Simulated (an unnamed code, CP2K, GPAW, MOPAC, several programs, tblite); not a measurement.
## Many methods on one cell: TlSbS2 (ordering on rocksalt)

TlSbS2 as one 8-atom ordering (P4/nmm) on the rocksalt lattice (no longer in that coordination), relaxed with r2SCAN in the unnamed code, was computed with several methods. The symmetry is P4/nmm (No. 129, tetragonal); a = 3.957 Å, c = 13.526 Å in the conventional setting, 26.48 Å³ an atom. Tl has 4 S at 3.01 Å; S has 1 Sb at 2.40 Å and 4 Tl at 3.01 Å; S has 4 Sb at 2.81 Å; Sb has 5 S at 2.40–2.81 Å. Computed, not measured; no magnetism was allowed, and whether the structure is a known phase isn't checked.

```yaml
crystal:
  lattice:
    - [3.95728, 0.00000, 0.00000]
    - [0.00000, 3.95728, 0.00000]
    - [0.00000, 0.00000, 13.52624]
  atoms:
    - { symbol: Tl, position: [0.50000, 0.00000, 0.89457] }
    - { symbol: S, position: [0.50000, 0.00000, 0.18770] }
    - { symbol: Tl, position: [0.00000, 0.50000, 0.10543] }
    - { symbol: S, position: [0.00000, 0.50000, 0.38123] }
    - { symbol: Sb, position: [0.50000, 0.00000, 0.36483] }
    - { symbol: S, position: [0.50000, 0.00000, 0.61877] }
    - { symbol: Sb, position: [0.00000, 0.50000, 0.63517] }
    - { symbol: S, position: [0.00000, 0.50000, 0.81230] }
```

Gaps and times are for a single point on this cell; volume and bulk modulus come from each method's own relaxation or energy curve at fixed shape, which is too stiff where a cell has free coordinates or axes. Times are rough, from shared hosts (Arm Neoverse V1), and each method has its own mesh and cell size. A double dagger marks a value from a curve with shape and coordinates held. PM6 (MOPAC), PM7 (MOPAC), GFN1-xTB (tblite) treat a cluster of cells at its zone centre, which samples few k points: where these miss a band edge, the gap comes out too large for that reason alone. Gaps from k meshes are read at a limited set of points (mesh, symmetry points, PBE's band edges), so each method's own least gap may be somewhat smaller. xTB and the PM methods were fitted mostly to molecules, and can miss a solid's gap by electronvolts. Minimal bases can be far off for gaps. Curves at held shape can't give the bulk modulus of a layered or molecular crystal, so none is listed. GLLB-SC's gap includes the derivative discontinuity. d marks a direct gap, i an indirect one (no mark: not told apart).

```json
{"method": "light PBE (260 eV, its own mesh)", "kind": "light plane-wave", "gap (eV)": "0.15 i", "own volume (Å³/atom)": "–", "bulk modulus (GPa)": "–", "atoms computed": "8", "processor time": "3.7 s"}
{"method": "GFN1-xTB (tblite)", "kind": "tight binding", "gap (eV)": "2.15", "own volume (Å³/atom)": "24.53‡", "bulk modulus (GPa)": "–", "atoms computed": "72", "processor time": "–"}
{"method": "PBE/SZV (CP2K)", "kind": "small basis", "gap (eV)": "0.31 i", "own volume (Å³/atom)": "27.37‡", "bulk modulus (GPa)": "–", "atoms computed": "8", "processor time": "–"}
{"method": "PBE", "kind": "semilocal", "gap (eV)": "0.28 i", "own volume (Å³/atom)": "27.33", "bulk modulus (GPa)": "–", "atoms computed": "8", "processor time": "16 s"}
{"method": "PBE/DZVP (CP2K)", "kind": "small basis", "gap (eV)": "0.25 i", "own volume (Å³/atom)": "27.48‡", "bulk modulus (GPa)": "–", "atoms computed": "8", "processor time": "–"}
{"method": "PM7 (MOPAC)", "kind": "semi-empirical", "gap (eV)": "6.14", "own volume (Å³/atom)": "–", "bulk modulus (GPa)": "–", "atoms computed": "72", "processor time": "–"}
{"method": "r2SCAN", "kind": "semilocal", "gap (eV)": "0.36 i", "own volume (Å³/atom)": "26.48", "bulk modulus (GPa)": "–", "atoms computed": "8", "processor time": "33 s"}
{"method": "GLLB-SC (GPAW)", "kind": "model potential", "gap (eV)": "0.68", "own volume (Å³/atom)": "–", "bulk modulus (GPa)": "–", "atoms computed": "8", "processor time": "–"}
{"method": "PM6 (MOPAC)", "kind": "semi-empirical", "gap (eV)": "3.05", "own volume (Å³/atom)": "–", "bulk modulus (GPa)": "–", "atoms computed": "72", "processor time": "–"}
```

Against r2SCAN (0.36 eV) the nearest gap at the points sampled is that of PBE/SZV (CP2K) (-0.05 eV) and the farthest that of PM7 (MOPAC) (+5.78 eV). r2SCAN is only a yardstick of convenience: semilocal gaps usually lie below measured ones, which GLLB-SC and hybrids aim to mend.

Volumes against r2SCAN's: PBE +3.2 %.

Runs without a result: GFN2-xTB (tblite) (single point).

Spin-orbit coupling is left out; in compounds of Pb, Bi, Tl or Hg it can lower a gap by up to about 1 eV, split its edges or invert the bands.
